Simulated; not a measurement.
# Vibrational response of GaPt$_{3}$

Computed with DFT PBE, scalar-relativistic, plane waves, PAW. Plane waves to 420 eV; Γ-centred k mesh 8×8×8; Gaussian smearing of 0.10 eV. No spin polarisation. Phonons by linear response, acoustic sum rule imposed.

The cell, relaxed at this level:
```yaml
crystal:
  lattice:
    - [-2.77268, 2.77268, 3.99517]
    - [2.77268, -2.77268, 3.99517]
    - [2.77268, 2.77268, -3.99517]
  atoms:
    - { symbol: Ga, position: [0.75000, 0.25000, 0.50000] }
    - { symbol: Ga, position: [0.25000, 0.75000, 0.50000] }
    - { symbol: Pt, position: [0.70906, 0.20906, 0.91812] }
    - { symbol: Pt, position: [0.29094, 0.79094, 0.08188] }
    - { symbol: Pt, position: [0.79094, 0.70906, 0.50000] }
    - { symbol: Pt, position: [0.20906, 0.29094, 0.50000] }
    - { symbol: Pt, position: [0.75000, 0.75000, 0.00000] }
    - { symbol: Pt, position: [0.25000, 0.25000, 0.00000] }
```

The cell was found from a proposed guess, not taken from experiment. In a metal, frequencies depend on the k mesh and the smearing, soft modes most. Spin–orbit coupling is left out, which matters for heavy elements.

(1) Is this structure stable against zone-centre distortions?

(2) List the optical modes at Γ (i marks imaginary ones).

Results:

(1) Yes, at Γ: no optical mode is imaginary. Strains and other wave vectors aren't tested by this run.

(2)
```csv
frequency (THz),degeneracy
1.45,2
1.75,1
2.69,2
2.87,1
2.98,1
3.14,2
3.39,1
3.61,1
3.62,2
4.23,1
5.37,2
5.41,2
5.79,1
6.17,1
6.41,1
```

The PBE phonon run behind this took 28 min of wall time on 3 threads of Arm Neoverse V2, with a peak memory of 5.1 GiB. Launch command: `dft run input.yaml --threads 3 --pin off --max-ram 7680MiB --backend cpu --events-out ev --progress --plain --runs-dir out`. The host was shared, and the program was a development build.
